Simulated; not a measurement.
All numbers below come from an electronic-structure code, DFT PBE, scalar-relativistic, plane waves, PAW. Cutoff 420 eV, Γ-centred meshes of about 0.25 Å⁻¹ or finer for metals and 0.3 Å⁻¹ for insulators (2π included), Gaussian smearing. These runs have no spin polarisation.

A search over trial structures of Zr3CuO4 gave this relaxed cell.

```
CELL_PARAMETERS angstrom
3.63163 0.00000 0.00000
0.00000 3.63163 0.00000
0.00000 0.00000 8.04442
ATOMIC_POSITIONS crystal
Zr 0.00000 0.00000 0.00000
Zr 0.50000 0.50000 0.30425
Zr 0.50000 0.50000 0.69575
Cu 0.00000 0.00000 0.50000
O 0.50000 0.00000 0.15793
O 0.00000 0.50000 0.15793
O 0.50000 0.00000 0.84207
O 0.00000 0.50000 0.84207
```

Wave vectors count in units of this cell's reciprocal vectors.

Question: Does it survive phonon and random-displacement tests?

Answer: No. The phonons on a 2×2×1 q mesh of the computed 8-atom cell go imaginary, to 203i cm⁻¹ at q = (0.00, 0.00, 0.00). (Phonon run: 8×8×4 k mesh, Gaussian smearing of 0.10 eV.) With atoms moved at random and symmetry off, it falls by 5 meV/atom into P4mm (No. 99). Conventional cell: a = 3.645 Å, c = 8.033 Å. Zr on its first site has 4 O at 2.15 Å and 4 O at 2.30 Å; around Zr on its second site lie 4 O at 2.10 Å, 4 Cu at 3.12 Å and 1 Zr at 3.15 Å; Cu has 4 Zr at 2.94 Å, 4 Zr at 3.12 Å and 8 O at 3.25–3.34 Å; O on its first site is surrounded by 2 Zr at 2.10 Å, 2 Zr at 2.30 Å, 5 O at 2.54–2.58 Å and 2 Cu at 3.34 Å; 2 more sites not described.

```
CELL_PARAMETERS angstrom
3.64521 0.00000 0.00000
0.00000 3.64521 0.00000
0.00000 0.00000 8.03285
ATOMIC_POSITIONS crystal
Zr 0.00000 0.00000 0.98887
Zr 0.50000 0.50000 0.29385
Zr 0.50000 0.50000 0.68660
Cu 0.00000 0.00000 0.51170
O 0.50000 0.00000 0.16314
O 0.00000 0.50000 0.16314
O 0.50000 0.00000 0.84639
O 0.00000 0.50000 0.84639
```

In such compounds of Cu a zero gap at this level may well be an artefact, since no Hubbard U is applied. An odd number of electrons in the primitive cell allows no gap without spin; a larger cell or a magnetic state could open one. The cell is a metal run without spin; a magnetic state may lie lower. Phonons of metals hang on the k mesh and the smearing.

Wall times, where recorded: PBE cell relaxation (2 runs, 8 atoms), 45 s to 1.8 min each on 1 to 4 threads; PBE phonon run, 6.4 min on 3 threads. They ran on Intel Xeon 6975P-C (Granite Rapids). Launch command of the longest: `dft run input.yaml --threads 3 --pin off --max-ram 7680MiB --backend cpu --events-out ev --progress --plain --runs-dir out`. Each time covers all that its run computed. The hosts were shared, so the times are rough. The program was a development build.
